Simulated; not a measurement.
# SiO2 (Cristobalite): the gap under strain at three levels, part 2 of 5

Does the cheap functional get the change of gap under strain right for SiO2 (Cristobalite)?

A semilocal functional, HSE06 and G0W0, plane waves, PAW. Known limits of the many-body steps: not at the basis limit; coarse k mesh.

So far. Step 3 (Unstrained: PBE): The gap is direct, at Γ. Step 4 (Unstrained: G0W0): The gap on the mesh goes from 5.61 eV to 8.58 eV, a correction of +2.97 eV. Between the two edge states, bare exchange in place of the xc potential would open the gap by 10.29 eV, and correlation takes back 7.32 eV.

The database entry behind the starting cell lists a temperature of 340 K, so it need not match the best structure at ambient conditions.

**5. Unstrained: HSE06**

The screened hybrid is the usual rung above semilocal functionals: a quarter of exact exchange, cut off beyond a few ångström.

This step: DFT, HSE06, plane waves, PAW; PAW set soft_1.

input.yaml

```yaml
crystal:
  lattice:
    - [4.982, 0.0, 0.0]
    - [0.0, 4.982, 0.0]
    - [0.0, 0.0, 6.963]
  atoms:
    - { symbol: Si, position: [0.3039760344, 0.3039760344, 0.0] }
    - { symbol: Si, position: [0.1960239656, 0.8039760344, 0.25] }
    - { symbol: Si, position: [0.6960239656, 0.6960239656, 0.5] }
    - { symbol: Si, position: [0.8039760344, 0.1960239656, 0.75] }
    - { symbol: O, position: [0.2372790677, 0.1141289987, 0.1838165705] }
    - { symbol: O, position: [0.3858710013, 0.7372790677, 0.4338165705] }
    - { symbol: O, position: [0.7627209323, 0.8858710013, 0.6838165705] }
    - { symbol: O, position: [0.6141289987, 0.2627209323, 0.9338165705] }
    - { symbol: O, position: [0.7372790677, 0.3858710013, 0.5661834295] }
    - { symbol: O, position: [0.8858710013, 0.7627209323, 0.3161834295] }
    - { symbol: O, position: [0.2627209323, 0.6141289987, 0.0661834295] }
    - { symbol: O, position: [0.1141289987, 0.2372790677, 0.8161834295] }
kpoints:
  mp_grid: { grid: [4, 4, 2] }
  band_path:
    path:
      - [0.0, 0.0, 0.0]
      - [0.0, 0.5, 0.0]
      - [0.5, 0.5, 0.0]
      - [0.0, 0.0, 0.5]
      - [0.0, 0.5, 0.5]
      - [0.5, 0.5, 0.5]
    npoints: 1
hamiltonian:
  xc: hse06
  pseudopotentials: { kind: paw, paw: { folder: soft_1 } }
scf:
  occupations: { method: fixed }
  n_extra_bands: 8
output:
  eigenvalues: true
```

Launch:

```bash
$ dft run input.yaml --threads 2 --pin off --max-ram 73728MiB --backend cuda --events-out ev --progress --plain --runs-dir out --devices 1 --max-vram 13GiB
```

Numbers of over 12 decimals in the logs are rounded to 6 here.

What it wrote:

```text
[...]
GPUs: using 1 of 1 available (devices: 1).
[...]
davidson cushion auto → on  (no smearing: the cushion is to keep the highest requested band from converging to the state above it; pin scf.eigensolver.cushion to override)
[...]
GPU FFT provider: cuFFT
GPU libraries: cuBLAS 13.8.2, cuFFT 12.4.0, cuSOLVER 12.3.4
Crystal: 12 atoms, lattice volume = 172.824 Å³
Basis set: ecut = 420 eV, 3387 PW (Γ)
Bands: 40, of which v1, the nominal top of the filled ones, is band 32 counted from 1 (31 counted from 0)
Symmetry: 8 space group operations
[...]
k-points: 12 of 32
[...]
GPU buffer pool allocated for 62208 grid points (all kernels)
[...]
SCF iter   1: F=—  HF=-7102.932230 eV  |F-HF|=—  |Δ(HF+E_count)|=         —  Δρ=1.25e-1  dr2=2.44e1  ethr=1.00e-1  ⟨swp⟩=4.4  Hψ=1774  notcnv=0
[...]
hybrid outer 2: dexx = +7.780e-7 eV, tail = 1.85e-7 eV, Δε = 1.98e-3 eV (about 1.51e-4 eV left of the loop's levels)
[...]
hybrid SCF converged: 2 outer / 8 inner (+5 warm-up), last move |dexx| = 7.78e-7 eV, tail = 1.85e-7 eV
Stability not checked: this state was not tested for a lower state beside it, because the functional holds exact exchange (a hybrid, or Hartree-Fock), whose exchange loop this test does not read (fock_operator; see scf.lower_state_search)
Free energy (F): -7097.699276 eV
Frozen-core exchange: fock
[...]
Internal energy: -7097.699276 eV  (E = F + TS)
E sigma→0 (E₀):  -7097.699276 eV
Fermi energy:    -0.003308 eV
[...]
--- Band table (eV; the first three rows and the last of 12) ---
  k-point 0: bands = [... 28 lower, -0.6945, -0.3568, -0.3568, -0.0033, 7.4089, 10.6902, 10.6902, 11.1574, ... 4 higher]
  k-point 1: bands = [... 28 lower, -0.5728, -0.5728, -0.3937, -0.3937, 8.7134, 8.7134, 11.2968, 11.2968, ... 4 higher]
  k-point 2: bands = [... 28 lower, -0.7928, -0.5260, -0.4137, -0.1784, 8.0668, 10.8087, 10.8473, 11.0949, ... 4 higher]
  k-point 11: bands = [... 28 lower, -0.6115, -0.6115, -0.6115, -0.6115, 11.0647, 11.0647, 11.0647, 11.0647, ... 4 higher]
```

Wall time 25 s (1 × NVIDIA H100 80GB HBM3 (shared by 6 runs) with 2 threads of AMD EPYC 7R13 (Zen 3), shared host); peak memory 1.3 GiB.

This step gave:

```
gap                     : 7.412 eV
valence top at          : Γ
conduction bottom at    : Γ
least direct gap        : 7.412 eV
exact-exchange fraction : 0.25
```

The gap stands +1.80 eV against PBE.

**6. Hydrostatic +4.0 %: relaxing the ions**

This step: DFT, PBE, plane waves, PAW; PAW set soft_1.

The cell differs from the one that the last finished run ended in (a 4.982 → 5.181 Å, b 4.982 → 5.181 Å, c 6.963 → 7.242 Å).

input.yaml, as its differences from that of step 5:

```diff
@@ -2,5 +2,5 @@
   lattice:
-    - [4.982, 0.0, 0.0]
-    - [0.0, 4.982, 0.0]
-    - [0.0, 0.0, 6.963]
+    - [5.18128, 0.0, 0.0]
+    - [0.0, 5.18128, 0.0]
+    - [0.0, 0.0, 7.24152]
   atoms:
@@ -19,19 +19,14 @@
 kpoints:
-  mp_grid: { grid: [4, 4, 2] }
-  band_path:
-    path:
-      - [0.0, 0.0, 0.0]
-      - [0.0, 0.5, 0.0]
-      - [0.5, 0.5, 0.0]
-      - [0.0, 0.0, 0.5]
-      - [0.0, 0.5, 0.5]
-      - [0.5, 0.5, 0.5]
-    npoints: 1
+  mp_grid: { grid: [4, 4, 4] }
 hamiltonian:
-  xc: hse06
+  xc: pbe
   pseudopotentials: { kind: paw, paw: { folder: soft_1 } }
 scf:
-  occupations: { method: fixed }
-  n_extra_bands: 8
+  occupations: { method: fermi_dirac, width: 0.02 }
+relax:
+  f_tol: 0.01
 output:
-  eigenvalues: true
+  write_density: true
+  write_potential: true
+  elf: true
+  volumetric_format: npy
```

What it wrote:

```text
GPUs: using 1 of 1 available (devices: 1).
[...]
GPU FFT provider: cuFFT
GPU libraries: cuBLAS 13.8.2, cuFFT 12.4.0, cuSOLVER 12.3.4
Crystal: 12 atoms, lattice volume = 194.403 Å³
Basis set: ecut = 420 eV, 3793 PW (Γ), exchange–correlation on 72×72×100 points (8 copies of the dense FFT grid, shifted against one another)
Bands: 44, of which v1, the nominal top of the filled ones, is band 32 counted from 1 (31 counted from 0)
[...]
- { symbol: Si, position: [0.782618, 0.217382, 0.75] }
    - { symbol: O, position: [0.244882, 0.070234, 0.162723] }
    - { symbol: O, position: [0.429766, 0.744882, 0.412723] }
    - { symbol: O, position: [0.755118, 0.929766, 0.662723] }
    - { symbol: O, position: [0.570234, 0.255118, 0.912723] }
    - { symbol: O, position: [0.744882, 0.429766, 0.587277] }
    - { symbol: O, position: [0.929766, 0.755118, 0.337277] }
    - { symbol: O, position: [0.255118, 0.570234, 0.087277] }
    - { symbol: O, position: [0.070234, 0.244882, 0.837277] }
[key lines of the parts left out:]
SCF converged after 5 iterations
Free energy (F): -7096.407776 eV
Fermi energy:    3.173823 eV
```

It took 28 s on 1 × NVIDIA H100 80GB HBM3 (shared by 6 runs) with 2 threads; peak memory 1 GiB; 43 s of CPU time.

Relaxation path:

| step | energy less that of the first step (eV) | largest force component (eV/Å) |
| --- | --- | --- |
| 1 | 0.0000 | 0.7993 |
| 2 | -0.4736 | 0.7431 |
| 3 | -0.8707 | 0.7052 |
| 4 | -0.9010 | 0.7097 |
| 5 | -1.0113 | 0.0139 |
| 6 | -1.0113 | 0.0139 |
| 7 | -1.0112 | 0.0162 |
| 8 | -1.0114 | 0.0001 |

Relaxation step 7 was tried and not accepted.

Forces are held to the 8 operations that the run works with; a distortion that breaks them can't arise in this run.

The atoms that moved most (Å):

| atom | dx | dy | dz | length |
| --- | --- | --- | --- | --- |
| O12 | -0.227 | 0.039 | 0.153 | 0.277 |
| O7 | -0.039 | 0.227 | -0.153 | 0.277 |
| O8 | -0.227 | -0.039 | -0.153 | 0.277 |
| O5 | 0.039 | -0.227 | -0.153 | 0.277 |
| O10 | 0.227 | -0.039 | 0.153 | 0.277 |
| O6 | 0.227 | 0.039 | -0.153 | 0.277 |
| O11 | -0.039 | -0.227 | 0.153 | 0.277 |
| O9 | 0.039 | 0.227 | 0.153 | 0.277 |

Final coordinates:

```cif
data_structure
_symmetry_space_group_name_H-M 'P 1'
_symmetry_Int_Tables_number 1
_cell_length_a 5.1813
_cell_length_b 5.1813
_cell_length_c 7.2415
_cell_angle_alpha 90.000
_cell_angle_beta 90.000
_cell_angle_gamma 90.000
_cell_volume 194.40
loop_
_atom_site_label
_atom_site_type_symbol
_atom_site_fract_x
_atom_site_fract_y
_atom_site_fract_z
_atom_site_occupancy
Si1 Si 0.28262 0.28262 0.00000 1
Si2 Si 0.21738 0.78262 0.25000 1
Si3 Si 0.71738 0.71738 0.50000 1
Si4 Si 0.78262 0.21738 0.75000 1
O5 O 0.24488 0.07023 0.16272 1
O6 O 0.42977 0.74488 0.41272 1
O7 O 0.75512 0.92977 0.66272 1
O8 O 0.57023 0.25512 0.91272 1
O9 O 0.74488 0.42977 0.58728 1
O10 O 0.92977 0.75512 0.33728 1
O11 O 0.25512 0.57023 0.08728 1
O12 O 0.07023 0.24488 0.83728 1
```

**7. Hydrostatic +4.0 %: PBE**

input.yaml

```yaml
crystal:
  lattice:
    - [5.18128, 0.0, 0.0]
    - [0.0, 5.18128, 0.0]
    - [0.0, 0.0, 7.24152]
  atoms:
    - { symbol: Si, position: [0.2826184697, 0.2826184697, 0.0] }
    - { symbol: Si, position: [0.2173815303, 0.7826184697, 0.25] }
    - { symbol: Si, position: [0.7173815303, 0.7173815303, 0.5] }
    - { symbol: Si, position: [0.7826184697, 0.2173815303, 0.75] }
    - { symbol: O, position: [0.2448818771, 0.0702339128, 0.1627234141] }
    - { symbol: O, position: [0.4297660872, 0.7448818771, 0.4127234141] }
    - { symbol: O, position: [0.7551181229, 0.9297660872, 0.6627234141] }
    - { symbol: O, position: [0.5702339128, 0.2551181229, 0.9127234141] }
    - { symbol: O, position: [0.7448818771, 0.4297660872, 0.5872765859] }
    - { symbol: O, position: [0.9297660872, 0.7551181229, 0.3372765859] }
    - { symbol: O, position: [0.2551181229, 0.5702339128, 0.0872765859] }
    - { symbol: O, position: [0.0702339128, 0.2448818771, 0.8372765859] }
kpoints:
  mp_grid: { grid: [6, 6, 4] }
  band_path:
    path:
      - [0.0, 0.0, 0.0]
      - [0.0, 0.5, 0.0]
      - [0.5, 0.5, 0.0]
      - [0.0, 0.0, 0.5]
      - [0.0, 0.5, 0.5]
      - [0.5, 0.5, 0.5]
    npoints: 1
hamiltonian:
  xc: pbe
  pseudopotentials: { kind: paw, paw: { folder: soft_1 } }
scf:
  occupations: { method: fermi_dirac, width: 0.02 }
  n_extra_bands: 8
output:
  eigenvalues: true
  forces: true
  stress: true
```

What it wrote:

```text
[...]
GPUs: using 1 of 1 available (devices: 1).
[...]
GPU FFT provider: cuFFT
GPU libraries: cuBLAS 13.8.2, cuFFT 12.4.0, cuSOLVER 12.3.4
Crystal: 12 atoms, lattice volume = 194.403 Å³
Basis set: ecut = 420 eV, 3793 PW (Γ), exchange–correlation on 72×72×100 points (8 copies of the dense FFT grid, shifted against one another)
[...]
k-point 0: bands = [... 28 lower, -0.2054, 0.2956, 0.2956, 0.4617, 5.8841, 8.9806, 8.9806, 9.1594, ... 4 higher]
  k-point 1: bands = [... 28 lower, -0.1453, 0.1462, 0.2241, 0.3479, 6.1939, 8.0562, 9.2944, 9.3976, ... 4 higher]
  k-point 2: bands = [... 28 lower, 0.0092, 0.0092, 0.0528, 0.0528, 7.0065, 7.0065, 9.5109, 9.5109, ... 4 higher]
  k-point 29: bands = [... 28 lower, -0.2311, -0.2311, -0.2311, -0.2311, 9.3699, 9.3699, 9.3699, 9.3699, ... 4 higher]
[key lines of the parts left out:]
SCF converged after 8 iterations
Free energy (F): -7096.407486 eV
Fermi energy:    3.174639 eV
P = ⅓ Tr σ = -0.8835 GPa (-8.835 kbar)
```

It took 14 s on 1 × NVIDIA H100 80GB HBM3 (shared by 6 runs) with 2 threads; peak memory 0.94 GiB; 11 s of CPU time.

This step gave:

* pressure: -0.8835 GPa
* gap: 5.422 eV
* valence top at: Γ
* conduction bottom at: Γ
* least direct gap: 5.422 eV

The gap is direct, at Γ.

**8. Hydrostatic +4.0 %: G0W0**

This step: G0W0 on PBE, plane waves, PAW; PAW set soft_1.

input.yaml, as its differences from that of step 7:

```diff
@@ -19,12 +19,3 @@
 kpoints:
-  mp_grid: { grid: [6, 6, 4] }
-  band_path:
-    path:
-      - [0.0, 0.0, 0.0]
-      - [0.0, 0.5, 0.0]
-      - [0.5, 0.5, 0.0]
-      - [0.0, 0.0, 0.5]
-      - [0.0, 0.5, 0.5]
-      - [0.5, 0.5, 0.5]
-    npoints: 1
+  mp_grid: { grid: [4, 4, 2] }
 hamiltonian:
@@ -33,7 +24,8 @@
 scf:
-  occupations: { method: fermi_dirac, width: 0.02 }
-  n_extra_bands: 8
-output:
-  eigenvalues: true
-  forces: true
-  stress: true
+  occupations: { method: fixed }
+gw:
+  n_empty_bands: 650
+  ecut_chi: 140
+  qp_bands: [v4, c4]
+  qp_kpoints: band_edges
+  screening: { model: contour_deformation }
```

What it wrote:

```text
GPUs: using 1 of 1 available (devices: 1).
[...]
GPU FFT provider: cuFFT
GPU libraries: cuBLAS 13.8.2, cuFFT 12.4.0, cuSOLVER 12.3.4
Crystal: 12 atoms, lattice volume = 194.403 Å³
Basis set: ecut = 420 eV, 3793 PW (Γ)
Bands: 44, of which v1, the nominal top of the filled ones, is band 32 counted from 1 (31 counted from 0)
Symmetry: 8 space group operations
[...]
k-points: 12 of 32
[...]
0    36      9.1593    -6.8930    -3.8992   -12.4848  0.8574    10.8709    10.8519  root
[...]
11    33      9.3692    -6.2528    -3.2046   -10.7987  0.8647    10.7222    10.7105  root
    11    34      9.3692    -6.2528    -3.2046   -10.7987  0.8647    10.7222    10.7105  root
    11    35      9.3692    -6.2528    -3.2046   -10.7987  0.8647    10.7222    10.7105  root
    11    36      9.3692    -6.2528    -3.2046   -10.7987  0.8647    10.7222    10.7105  root
[key lines of the parts left out:]
SCF converged after 8 iterations
Free energy (F): -7096.408322 eV
Fermi energy:    0.461635 eV
```

Elapsed: 49 s, on 1 × NVIDIA H100 80GB HBM3 (shared by 6 runs) with 2 threads; peak memory 2.7 GiB; 74 s of CPU time.

Numbers from this step:

| Item | Value |
| --- | --- |
| bands summed | 682 |
| RPA ε∞ on this mesh (eigenvalues) | 2.071, 2.079, 2.079 |
| plane waves in the screening matrix | 697 |
| G0W0 gap on the mesh | 8.397 eV |
| k of the valence top | 0, 0, 0 |
| k of the conduction bottom | 0, 0, 0 |
| starting gap on the mesh | 5.422 eV |
| least direct G0W0 gap on the computed points | 8.397 eV |

The gap on the mesh goes from 5.42 eV to 8.40 eV, a correction of +2.98 eV. Between the two edge states, bare exchange in place of the xc potential would open the gap by 10.02 eV, and correlation takes back 7.04 eV.

**9. Hydrostatic +4.0 %: HSE06**

This step: DFT, HSE06, plane waves, PAW; PAW set soft_1.

input.yaml, as its differences from that of step 8:

```diff
@@ -20,4 +20,13 @@
   mp_grid: { grid: [4, 4, 2] }
+  band_path:
+    path:
+      - [0.0, 0.0, 0.0]
+      - [0.0, 0.5, 0.0]
+      - [0.5, 0.5, 0.0]
+      - [0.0, 0.0, 0.5]
+      - [0.0, 0.5, 0.5]
+      - [0.5, 0.5, 0.5]
+    npoints: 1
 hamiltonian:
-  xc: pbe
+  xc: hse06
   pseudopotentials: { kind: paw, paw: { folder: soft_1 } }
@@ -25,7 +34,4 @@
   occupations: { method: fixed }
-gw:
-  n_empty_bands: 650
-  ecut_chi: 140
-  qp_bands: [v4, c4]
-  qp_kpoints: band_edges
-  screening: { model: contour_deformation }
+  n_extra_bands: 8
+output:
+  eigenvalues: true
```

What it wrote:

```text
[...]
GPUs: using 1 of 1 available (devices: 1).
[...]
GPU FFT provider: cuFFT
GPU libraries: cuBLAS 13.8.2, cuFFT 12.4.0, cuSOLVER 12.3.4
Crystal: 12 atoms, lattice volume = 194.403 Å³
Basis set: ecut = 420 eV, 3793 PW (Γ)
Bands: 40, of which v1, the nominal top of the filled ones, is band 32 counted from 1 (31 counted from 0)
Symmetry: 8 space group operations
[...]
k-points: 12 of 32
[...]
Fermi energy:    -0.852751 eV
[...]
--- Band table (eV; the first three rows and the last of 12) ---
  k-point 0: bands = [... 28 lower, -1.5427, -1.0261, -1.0261, -0.8528, 6.3246, 9.4943, 9.4943, 9.8350, ... 4 higher]
  k-point 1: bands = [... 28 lower, -1.3273, -1.3273, -1.2838, -1.2838, 7.4692, 7.4692, 10.1358, 10.1358, ... 4 higher]
  k-point 2: bands = [... 28 lower, -1.5234, -1.2946, -1.0869, -1.0579, 6.9067, 9.6963, 9.7013, 9.8307, ... 4 higher]
  k-point 11: bands = [... 28 lower, -1.5821, -1.5821, -1.5821, -1.5821, 9.8558, 9.8558, 9.8558, 9.8558, ... 4 higher]
[key lines of the parts left out:]
Free energy (F): -7097.680432 eV
```

Elapsed: 28 s, on 1 × NVIDIA H100 80GB HBM3 (shared by 6 runs) with 2 threads; peak memory 1.4 GiB; 34 s of CPU time.

Numbers from this step:

* gap: 7.177 eV
* valence top at: Γ
* conduction bottom at: Γ
* least direct gap: 7.177 eV

The gap stands +1.75 eV against PBE.

**10. Hydrostatic -4.0 %: relaxing the ions**

This step: DFT, PBE, plane waves, PAW; PAW set soft_1.

The cell differs from the one that the last finished run ended in (a 5.181 → 4.783 Å, b 5.181 → 4.783 Å, c 7.242 → 6.684 Å).

input.yaml

```yaml
crystal:
  lattice:
    - [4.78272, 0.0, 0.0]
    - [0.0, 4.78272, 0.0]
    - [0.0, 0.0, 6.68448]
  atoms:
    - { symbol: Si, position: [0.3039760344, 0.3039760344, 0.0] }
    - { symbol: Si, position: [0.1960239656, 0.8039760344, 0.25] }
    - { symbol: Si, position: [0.6960239656, 0.6960239656, 0.5] }
    - { symbol: Si, position: [0.8039760344, 0.1960239656, 0.75] }
    - { symbol: O, position: [0.2372790677, 0.1141289987, 0.1838165705] }
    - { symbol: O, position: [0.3858710013, 0.7372790677, 0.4338165705] }
    - { symbol: O, position: [0.7627209323, 0.8858710013, 0.6838165705] }
    - { symbol: O, position: [0.6141289987, 0.2627209323, 0.9338165705] }
    - { symbol: O, position: [0.7372790677, 0.3858710013, 0.5661834295] }
    - { symbol: O, position: [0.8858710013, 0.7627209323, 0.3161834295] }
    - { symbol: O, position: [0.2627209323, 0.6141289987, 0.0661834295] }
    - { symbol: O, position: [0.1141289987, 0.2372790677, 0.8161834295] }
kpoints:
  mp_grid: { grid: [4, 4, 4] }
hamiltonian:
  xc: pbe
  pseudopotentials: { kind: paw, paw: { folder: soft_1 } }
scf:
  occupations: { method: fermi_dirac, width: 0.02 }
relax:
  f_tol: 0.01
```

What it wrote:

```text
GPUs: using 1 of 1 available (devices: 1).
[...]
GPU FFT provider: cuFFT
GPU libraries: cuBLAS 13.8.2, cuFFT 12.4.0, cuSOLVER 12.3.4
Crystal: 12 atoms, lattice volume = 152.904 Å³
Basis set: ecut = 420 eV, 2959 PW (Γ), exchange–correlation on 64×64×90 points (8 copies of the dense FFT grid, shifted against one another)
Bands: 44, of which v1, the nominal top of the filled ones, is band 32 counted from 1 (31 counted from 0)
[...]
- { symbol: Si, position: [0.821752, 0.178248, 0.750000] }
    - { symbol: O, position: [0.229870, 0.149756, 0.199414] }
    - { symbol: O, position: [0.350244, 0.729870, 0.449414] }
    - { symbol: O, position: [0.770130, 0.850244, 0.699414] }
    - { symbol: O, position: [0.649756, 0.270130, 0.949414] }
    - { symbol: O, position: [0.729870, 0.350244, 0.550586] }
    - { symbol: O, position: [0.850244, 0.770130, 0.300586] }
    - { symbol: O, position: [0.270130, 0.649756, 0.050586] }
    - { symbol: O, position: [0.149756, 0.229870, 0.800586] }
[key lines of the parts left out:]
SCF converged after 4 iterations
Free energy (F): -7096.104331 eV
Fermi energy:    5.313961 eV
```

It took 14 s on 1 × NVIDIA H100 80GB HBM3 (shared by 6 runs) with 2 threads; peak memory 0.98 GiB.

The steps of the relaxation:

| step | energy less that of the first step (eV) | largest force component (eV/Å) |
| --- | --- | --- |
| 1 | 0.0000 | 1.2445 |
| 2 | -0.5851 | 1.0463 |
| 3 | -1.0449 | 1.1864 |
| 4 | -1.3007 | 0.0276 |
| 5 | -1.3007 | 0.0276 |
| 6 | -1.3008 | 0.0141 |
| 7 | -1.3009 | 0.0004 |

The run keeps the 8 symmetry operations that it works with, so distortions that break them were not tested.

The atoms that moved most (Å):

| atom | dx | dy | dz | length |
| --- | --- | --- | --- | --- |
| O11 | 0.035 | 0.170 | -0.104 | 0.203 |
| O10 | -0.170 | 0.035 | -0.104 | 0.203 |
| O5 | -0.035 | 0.170 | 0.104 | 0.203 |
| O6 | -0.170 | -0.035 | 0.104 | 0.203 |
| O8 | 0.170 | 0.035 | 0.104 | 0.203 |
| O9 | -0.035 | -0.170 | -0.104 | 0.203 |
| O7 | 0.035 | -0.170 | 0.104 | 0.203 |
| O12 | 0.170 | -0.035 | -0.104 | 0.203 |

Final coordinates:

```cif
data_structure
_symmetry_space_group_name_H-M 'P 1'
_symmetry_Int_Tables_number 1
_cell_length_a 4.7827
_cell_length_b 4.7827
_cell_length_c 6.6845
_cell_angle_alpha 90.000
_cell_angle_beta 90.000
_cell_angle_gamma 90.000
_cell_volume 152.90
loop_
_atom_site_label
_atom_site_type_symbol
_atom_site_fract_x
_atom_site_fract_y
_atom_site_fract_z
_atom_site_occupancy
Si1 Si 0.32175 0.32175 0.00000 1
Si2 Si 0.17825 0.82175 0.25000 1
Si3 Si 0.67825 0.67825 0.50000 1
Si4 Si 0.82175 0.17825 0.75000 1
O5 O 0.22987 0.14976 0.19941 1
O6 O 0.35024 0.72987 0.44941 1
O7 O 0.77013 0.85024 0.69941 1
O8 O 0.64976 0.27013 0.94941 1
O9 O 0.72987 0.35024 0.55059 1
O10 O 0.85024 0.77013 0.30059 1
O11 O 0.27013 0.64976 0.05059 1
O12 O 0.14976 0.22987 0.80059 1
```

(Part 2 of 5 ends here.)

[Paths, hosts, dates, memory and timing lines, banners, echoed tables and standing remarks are left out of the program output.]

[Logs are printed without paths, hosts, clocks, repeated set-up lines and the standing remarks that a program may print on its own settings, such as how far it seeks lower states.]

[Runs of the session that timed out or met a known fault of the program may be left out.]

[Cells called generated may have been cut or substituted from an entry of the Crystallography Open Database or the Materials Project.]

[Hosts, paths, dates, database ids (printed as entryN), source tags and the programs' standing remarks are cut or masked in the printed files.]
